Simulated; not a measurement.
# EuP (zincblende): a single-point run

The task is a single-point run on EuP (zincblende). The structure is shown as the input types it.

Method: DFT PBE, scalar-relativistic, plane waves, PAW.

3 further runs of the same task are left out: 1 that didn't finish, 2 set aside as unsound or not needed.

### Step 1. The starting structure

The structure is cubic, space group F-43m (No. 216). The conventional cell has a = 6.496 Å, b = 6.496 Å, c = 6.496 Å, α = 90.00°, β = 90.00°, γ = 90.00°. Eu (site symmetry -43m) is surrounded by 4 P at 2.81 Å. P (site symmetry -43m) has 4 Eu at 2.81 Å as nearest neighbours.

Coordinates:

```cif
data_structure
_symmetry_space_group_name_H-M 'P 1'
_symmetry_Int_Tables_number 1
_cell_length_a 4.5936
_cell_length_b 4.5936
_cell_length_c 4.5936
_cell_angle_alpha 60.000
_cell_angle_beta 60.000
_cell_angle_gamma 60.000
_cell_volume 68.54
loop_
_atom_site_label
_atom_site_type_symbol
_atom_site_fract_x
_atom_site_fract_y
_atom_site_fract_z
_atom_site_occupancy
Eu1 Eu 0.00000 0.00000 0.00000 1
P1 P 0.25000 0.25000 0.25000 1
```

### Step 2. The calculation

Input file input.yaml:

```yaml
crystal:
  lattice:
    - [0.0, 3.2481392399, 3.2481392399]
    - [3.2481392399, 0.0, 3.2481392399]
    - [3.2481392399, 3.2481392399, 0.0]
  atoms:
    - { symbol: Eu, position: [0.0, 0.0, 0.0], spin: 6.0 }
    - { symbol: P, position: [0.25, 0.25, 0.25] }
basis:
  ecutwfc: "80 eV"
  ecutrho_ratio: 4
kpoints:
  mp_grid: { grid: [10, 10, 10] }
hamiltonian:
  xc: pbe
scf:
  occupations: { method: gaussian, width: 0.05 }
  max_iter: 80
output:
  forces: true
  stress: true
magnetization:
  spin_polarized: true
```

Started as:

```sh
$ dft run input.yaml --threads 2 --pin off --max-ram 2662MiB --backend cpu --events-out ev --progress --plain --runs-dir out
```

What happens when this is run?

The run converged and reported no error, with warnings (cutoff below recommended, given moment on shells, seeded moment not kept). It gives a pressure of -30 GPa, which is large.

The suspect setting: basis.ecutwfc is 80 eV. The basis cutoff is far too low: the plane waves can't represent the orbitals near the cores. The potentials' recommended cutoff is 420 eV.

The test: set basis.ecutwfc to 420.

Timing: of two timed runs behind this (inputs of 2 atoms), the shorter took 0.61 s of wall time and the longer 3.4 s, on 2 threads of AMD EPYC 9R45 (Zen 5). Among them: PBE single point, 3.4 s. The hosts were shared, so the times are rough. The program was a development build.
